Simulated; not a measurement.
## What relativity does to AlIr

```yaml
crystal:
  lattice:
    - [3.01572, 0.00000, 0.00000]
    - [0.00000, 3.01572, 0.00000]
    - [0.00000, 0.00000, 3.01572]
  atoms:
    - { symbol: Al, position: [0.00000, 0.00000, 0.00000] }
    - { symbol: Ir, position: [0.50000, 0.50000, 0.50000] }
```

The cell comes from a relaxation on PAW files under the same functional, begun from a database entry that needn't be the ground state.

All-electron LAPW under PBE, with a Γ-centred 14×14×14 k mesh, Fermi–Dirac smearing of 0.05 eV, no spin polarisation. The basis error target is 0.5 meV/atom. The same cell is solved at each level of relativity (Schrödinger's equation, the scalar-relativistic one, Dirac's), and each level may then relax the cell.

The elements are taken as Al fcc, Ir fcc, each relaxed on PAW files under the same functional and computed by the same method as the compound; zero-point and thermal terms are left out. Formation energies keep the scalar-relativistic cells of compound and elements, so at the other levels neither side is at rest.

| level | P at the cell (GPa) | gap (eV) | ΔE(formation) at the fixed cells (eV/atom) | relaxed V (Å³/atom) |
| --- | --- | --- | --- | --- |
| scalar-relativistic | -0.02 | 0.00 | -0.925 | 13.71 |
| non-relativistic | ? | 0.00 | -1.160 | ? |
| with spin–orbit coupling | 0.03 | 0.00 | -0.896 | – |

Task: Give the missing entry: row "non-relativistic", column "P at the cell (GPa)".

Result: 17.06.

Task: Fill in "relaxed V (Å³/atom)" for the row "non-relativistic".

Result: 14.81.

Task: Does scalar relativity shrink or swell this crystal?

Result: It shrinks it by 7.4 % in volume against the non-relativistic cell.

Task: How do the Löwdin populations move when relativity is switched off?

Result: Al 3p 2.28 → 2.23, Ir 6s 0.61 → 0.48, Ir 5d 8.19 → 8.38 electrons an atom. The projections hold only the shells that the free atoms fill, so charge of other character is partly counted to these shells and partly left out.

Cost: 6 timed runs behind this (inputs of 2 atoms) took 39 s to 10 min of wall time each (median 1.7 min), on one thread of Arm Neoverse V1. Launch command: `dft run input.yaml --threads 1 --pin off --max-ram 2048MiB --backend cpu --events-out ev --progress --plain --runs-dir out`. The hosts were shared, so the times are rough. The program was a development build.
